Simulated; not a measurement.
Q: Write an input for a single-point calculation of NdTe2 with PBE (scalar-relativistic), a cutoff of 420 eV (density cutoff 4 times that), a Γ-centred 8×8×8 mesh and Gaussian smearing of 0.05 eV, without spin polarisation. Forces, stress and eigenvalues are wanted. The structure:
```
CELL_PARAMETERS angstrom
0.0000000000 3.7707657067 3.7707657067
3.7707657067 0.0000000000 3.7707657067
3.7707657067 3.7707657067 0.0000000000
ATOMIC_POSITIONS crystal
Nd 0.0000000000 0.0000000000 0.0000000000
Te 0.2500000000 0.2500000000 0.2500000000
Te 0.7500000000 0.7500000000 0.7500000000
```

A: 
```yaml
crystal:
  lattice:
    - [0.0, 3.7707657067, 3.7707657067]
    - [3.7707657067, 0.0, 3.7707657067]
    - [3.7707657067, 3.7707657067, 0.0]
  atoms:
    - { symbol: Nd, position: [0.0, 0.0, 0.0] }
    - { symbol: Te, position: [0.25, 0.25, 0.25] }
    - { symbol: Te, position: [0.75, 0.75, 0.75] }
basis:
  ecutwfc: 420
  ecutrho_ratio: 4
kpoints:
  mp_grid: { grid: [8, 8, 8] }
hamiltonian:
  xc: pbe
scf:
  occupations: { method: gaussian, width: 0.05 }
output:
  forces: true
  stress: true
  eigenvalues: true
```

Launched as:
```sh
dft run input.yaml --threads 2 --pin off --max-ram 2662MiB --backend cpu --events-out ev --progress --plain --runs-dir out
```

Run as written, it has 46 valence electrons, 2085 plane waves at Γ, 48 symmetry operations and 29 irreducible k-points; it took 11 SCF iterations in all. It ran for 3.2 s on 2 threads of Arm Neoverse V2 (shared host), peak memory 0.42 GiB.

This is a trial structure; measured cells of the compound in the Crystallography Open Database are in space group P4/nmm.

This is a comparison run: without spin polarisation an open f shell isn't in its ground state, so the input isn't a model for production.
